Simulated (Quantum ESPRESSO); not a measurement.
# CoO: which magnetic order is lowest

Aim: find out which collinear order of CoO costs least.

Method: PBEsol with U = 3.5 eV on Co d (ortho-atomic projectors); plane waves with GBRV 1.5 PBEsol potentials, no spin-orbit coupling, in Quantum ESPRESSO 7.5.

## (1) Set-up

It takes space group I4/mmm (No. 139, tetragonal). The conventional cell has a = 3.016 Å, b = 3.016 Å, c = 4.214 Å, α = 90.00°, β = 90.00°, γ = 90.00°. Co has 6 O at 2.11 to 2.13 Å nearest. O has 6 Co at 2.11 to 2.13 Å nearest. Farther neighbours and most contacts between anions are not listed.

The cell comes from the Crystallography Open Database.

## (2) Run 1 (ferro +)

The signs are those of the starting moments on the seeded atoms, the atoms that are given a moment.

Contents of pw.in:

```
&CONTROL
  calculation = 'scf'
  prefix = 'pwscf'
  outdir = './tmp'
  pseudo_dir = './pseudo'
  disk_io = 'nowf'
/
&SYSTEM
  ibrav = 0
  celldm(1) = 8
  nat = 2
  ntyp = 2
  ecutwfc = 40
  ecutrho = 280
  nbnd = 20
  occupations = 'smearing'
  smearing = 'fd'
  degauss = 0.00367493
  nspin = 2
  starting_magnetization(1) = 0.1765
  starting_magnetization(2) = 0
/
&ELECTRONS
  conv_thr = 4d-09
  electron_maxstep = 150
  mixing_beta = 0.3
/
ATOMIC_SPECIES
Co     58.9332 co_pbesol_v1.2.uspp.F.UPF
O      15.9990 o_pbesol_v1.2.uspp.F.UPF
CELL_PARAMETERS alat
  -0.3562133744920    0.3562133744920    0.4977650903806
   0.3562133744920   -0.3562133744920    0.4977650903806
   0.3562133744920    0.3562133744920   -0.4977650903806
ATOMIC_POSITIONS crystal
Co      0.0000000000    0.0000000000    0.0000000000
O       0.5000000000    0.5000000000    0.0000000000
K_POINTS automatic
10 10 10 0 0 0
HUBBARD {ortho-atomic}
U Co-3d 3.5000
```

Run with:

```bash
> OMP_NUM_THREADS=1 mpirun -n 4 pw.x -nk 4 -in pw.in > pw.out
```

What it wrote:

```text
Program PWSCF v.7.5 starts

     Message from routine setup:
     using ibrav=0 with symmetry is DISCOURAGED, use correct ibrav instead

     K-points division:     npool     =       4
     Subspace diagonalization in iterative solution of the eigenvalue problem:

     G-vector sticks info
     --------------------
     sticks:   dense  smooth     PW     G-vecs:    dense   smooth      PW
     Sum         713     413    169                10193     4429    1163

     Using Slab Decomposition

     bravais-lattice index     =            0
     lattice parameter (alat)  =       8.0000  a.u.
     unit-cell volume          =     129.3525 (a.u.)^3
     number of atoms/cell      =            2
     number of atomic types    =            2
     number of electrons       =        23.00
     number of Kohn-Sham states=           20
     kinetic-energy cutoff     =      40.0000  Ry
     charge density cutoff     =     280.0000  Ry
     scf convergence threshold =      4.0E-09
     mixing beta               =       0.3000
     number of iterations used =            8  plain     mixing
     Exchange-correlation= SLA  PW   PSX  PSC
                           (   1   4  10   8   0   0   0)
     Hubbard projectors: ortho-atomic
     Hubbard parameters of DFT+U (Dudarev formulation) in eV:
     U(Co-3d) =  3.5000

     Internal variables: lda_plus_u =T, lda_plus_u_kind = 0

     Internal variables: orbital_resolved =F, hub_pot_fix =F, apply_U = F

     celldm(1)=   8.000000  celldm(2)=   0.000000  celldm(3)=   0.000000
     celldm(4)=   0.000000  celldm(5)=   0.000000  celldm(6)=   0.000000

     crystal axes: (cart. coord. in units of alat)
               a(1) = (  -0.356213   0.356213   0.497765 )
               a(2) = (   0.356213  -0.356213   0.497765 )
               a(3) = (   0.356213   0.356213  -0.497765 )

     reciprocal axes: (cart. coord. in units 2 pi/alat)
               b(1) = ( -0.000000  1.403653  1.004490 )
               b(2) = (  1.403653 -0.000000  1.004490 )
               b(3) = (  1.403653  1.403653  0.000000 )

     PseudoPot. # 1 for Co read from file:
     co_pbesol_v1.2.uspp.F.UPF
     Pseudo is Ultrasoft + core correction, Zval = 17.0
     Generated by new atomic code, or converted to UPF format
     Using radial grid of  863 points,  6 beta functions with:
                l(1) =   0
                l(2) =   0
                l(3) =   1
                l(4) =   1
                l(5) =   2
                l(6) =   2
     Q(r) pseudized with  8 coefficients,  rinner =    1.200   1.200   1.200
                                                       1.200   1.200

     PseudoPot. # 2 for O  read from file:
     o_pbesol_v1.2.uspp.F.UPF
     Pseudo is Ultrasoft + core correction, Zval =  6.0
     Generated by new atomic code, or converted to UPF format
     Using radial grid of  737 points,  5 beta functions with:
                l(1) =   0
                l(2) =   0
                l(3) =   1
                l(4) =   1
                l(5) =   2
     Q(r) pseudized with  8 coefficients,  rinner =    0.900   0.900   0.900
                                                       0.900   0.900

     atomic species   valence    mass     pseudopotential
     Co               17.00    58.93320     Co( 1.00)
     O                 6.00    15.99900     O ( 1.00)

     Starting magnetic structure
     atomic species   magnetization
     Co              0.176
     O               0.000

     16 Sym. Ops., with inversion, found

   Cartesian axes

     site n.     atom                  positions (alat units)
         1        Co     tau(   1) = (   0.0000000   0.0000000   0.0000000  )
         2        O      tau(   2) = (   0.0000000   0.0000000   0.4977651  )

     number of k points=   102  Fermi-Dirac smearing, width (Ry)=  0.0037

     Number of k-points >= 100: set verbosity='high' to print them.

     Dense  grid:    10193 G-vectors     FFT dimensions: (  32,  32,  32)

     Smooth grid:     4429 G-vectors     FFT dimensions: (  24,  24,  24)

     Check: negative core charge=   -0.000039
     Generating pointlists ...
     new r_m :   0.2053 (alat units)  1.6426 (a.u.) for type    1
     new r_m :   0.2053 (alat units)  1.6426 (a.u.) for type    2

     Initial potential from superposition of free atoms

     starting charge      22.0000, renormalised to      23.0000

     STARTING HUBBARD OCCUPATIONS:

     =================== HUBBARD OCCUPATIONS ===================
     ------------------------ ATOM    1 ------------------------
     Tr[ns(  1)] (up, down, total) =   5.00000  2.00000  7.00000
     Atomic magnetic moment for atom   1 =   3.00000
     [... lines left out ...]
     Number of occupied Hubbard levels =    7.0000

     Atomic wfc used for Hubbard projectors are orthogonalized

     Starting wfcs are   17 randomized atomic wfcs +    3 random wfcs

     Self-consistent Calculation

     iteration #  1     ecut=    40.00 Ry     beta= 0.30
     Davidson diagonalization with overlap
     ethr =  1.00E-02,  avg # of iterations =  5.0

     =================== HUBBARD OCCUPATIONS ===================
     ------------------------ ATOM    1 ------------------------
     Tr[ns(  1)] (up, down, total) =   4.63540  0.91665  5.55204
     Atomic magnetic moment for atom   1 =   3.71875
     [... lines left out ...]
     Number of occupied Hubbard levels =    5.5520

     total energy              =    -328.49602448 Ry
     estimated scf accuracy    <       6.10497151 Ry

     total magnetization       =     3.67 Bohr mag/cell
     absolute magnetization    =     3.75 Bohr mag/cell

     iteration #  2     ecut=    40.00 Ry     beta= 0.30
     Davidson diagonalization with overlap
     ethr =  1.00E-02,  avg # of iterations =  2.0

     total energy              =    -329.47234824 Ry
     estimated scf accuracy    <       5.10129244 Ry

     total magnetization       =     1.04 Bohr mag/cell
     absolute magnetization    =     1.06 Bohr mag/cell

     iteration #  3     ecut=    40.00 Ry     beta= 0.30
     Davidson diagonalization with overlap
     ethr =  1.00E-02,  avg # of iterations =  1.1

     total energy              =    -330.27342671 Ry
     estimated scf accuracy    <       0.20055020 Ry

     total magnetization       =     3.02 Bohr mag/cell
     absolute magnetization    =     3.05 Bohr mag/cell

     [... further iterations left out ...]

     iteration # 15     ecut=    40.00 Ry     beta= 0.30
     Davidson diagonalization with overlap
     ethr =  2.01E-06,  avg # of iterations =  1.0

     total energy              =    -330.30434839 Ry
     estimated scf accuracy    <       0.00000531 Ry

     total magnetization       =     2.99 Bohr mag/cell
     absolute magnetization    =     3.02 Bohr mag/cell

     iteration # 16     ecut=    40.00 Ry     beta= 0.30
     Davidson diagonalization with overlap
     ethr =  2.31E-08,  avg # of iterations =  1.5

     total energy              =    -330.30434940 Ry
     estimated scf accuracy    <       0.00000051 Ry

     total magnetization       =     2.99 Bohr mag/cell
     absolute magnetization    =     3.02 Bohr mag/cell

     iteration # 17     ecut=    40.00 Ry     beta= 0.30
     Davidson diagonalization with overlap
     ethr =  2.21E-09,  avg # of iterations =  2.0

     total energy              =    -330.30434943 Ry
     estimated scf accuracy    <       0.00000050 Ry

     total magnetization       =     2.99 Bohr mag/cell
     absolute magnetization    =     3.02 Bohr mag/cell

     iteration # 18     ecut=    40.00 Ry     beta= 0.30
     Davidson diagonalization with overlap
     ethr =  2.16E-09,  avg # of iterations =  2.0

     Magnetic moment per site  (integrated on atomic sphere of radius R)
     atom   1 (R=0.205)  charge= 14.5431  magn=  2.6001
     atom   2 (R=0.205)  charge=  5.7183  magn=  0.2830

     End of self-consistent calculation

     =================== HUBBARD OCCUPATIONS ===================
     ------------------------ ATOM    1 ------------------------
     Tr[ns(  1)] (up, down, total) =   4.97429  2.31281  7.28710
     Atomic magnetic moment for atom   1 =   2.66148
     [... lines left out ...]
     Number of occupied Hubbard levels =    7.2871

     Number of k-points >= 100: set verbosity='high' to print the bands.

     the Fermi energy is    13.3140 ev

!    total energy              =    -330.30434949 Ry
     estimated scf accuracy    <          3.5E-09 Ry
     smearing contrib. (-TS)   =      -0.00251644 Ry
     internal energy E=F+TS    =    -330.30183305 Ry

     The total energy is F=E-TS. E is the sum of the following terms:
     one-electron contribution =    -181.62143921 Ry
     hartree contribution      =     104.07595761 Ry
     xc contribution           =     -39.58082829 Ry
     ewald contribution        =    -213.29243594 Ry
     Hubbard energy            =       0.11691277 Ry

     total magnetization       =     2.99 Bohr mag/cell
     absolute magnetization    =     3.02 Bohr mag/cell

     convergence has been achieved in  18 iterations

=------------------------------------------------------------------------------=
   JOB DONE.
=------------------------------------------------------------------------------=
```

Elapsed: 14 s, on 4 MPI ranks of Arm Neoverse V2, shared host; peak memory 0.28 GiB; 55 s of CPU time.

Spin moment in the atom's sphere by atom:

```csv
atom,spin moment in the atom's sphere (μB)
Co1,2.60
O2,0.28
```

Read from the output:

```yaml
smearing_term_ts: 0.03424 eV
magnetization: 2.993 μB
absolute_magnetization: 3.022 μB
final_state: ferromagnetic
```

(Part 1 of 2 ends here.)

[Logs and program files are shortened in this print: banners, set-up blocks, solver, clock and traceback lines can be left out without a mark of their own.]

[Logs are printed without paths, hosts, clocks, repeated set-up lines and the standing remarks that a program may print on its own settings, such as how far it seeks lower states.]

[Hosts, paths, dates, database ids (printed as entryN), source tags and the programs' standing remarks are cut or masked in the printed files.]

[Where a cell is said to come from a database of computed structures, the database is the Materials Project.]
